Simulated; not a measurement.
Relaxing titanium (dhcp)

These are results of an electronic-structure code, DFT, revPBE, plane waves (420 eV) with PAW, scalar-relativistic, not measurements. The PAW files were generated under PBE, with cores re-solved for the functional.

k-point mesh 12×12×4, Fermi-Dirac smearing 0.1 eV, no spin polarisation. Cell and atoms relax.

Starting structure:

```yaml
crystal:
  lattice:
    - [2.92294, 0.00000, 0.00000]
    - [-1.46147, 2.53134, 0.00000]
    - [0.00000, 0.00000, 9.54632]
  atoms:
    - { symbol: Ti, position: [0.00000, 0.00000, 0.00000] }
    - { symbol: Ti, position: [0.00000, 0.00000, 0.50000] }
    - { symbol: Ti, position: [0.33333, 0.66667, 0.25000] }
    - { symbol: Ti, position: [0.66667, 0.33333, 0.75000] }
```

Q: The pressure at the start is 1.3 GPa. By how much does the volume change?

A: From 17.66 to 17.87 Å³ per atom, 1.2 %. The final cell has a = 2.955 Å, c = 9.456 Å (c/a = 3.200).

Q: How much energy does the relaxation gain?

A: 2.6 meV per atom.

Path of the relaxation (the plane waves are chosen anew near the end, which can shift the energy a little):

```csv
step,E − E(final) (meV/atom),V (Å³/atom),P (GPa),max force (eV/Å)
0,2.63,17.658,1.31,0.000
1,1.77,18.175,-1.69,0.000
2,0.05,17.899,-0.14,0.000
3,0.02,17.874,0.00,0.000
4,0.00,17.874,0.00,0.000
```

Time and hardware: the revPBE relaxation behind this (4 atoms in its input) needed 13 s of wall time on 2 threads of Arm Neoverse V2. The host was shared, and the program was a development build.
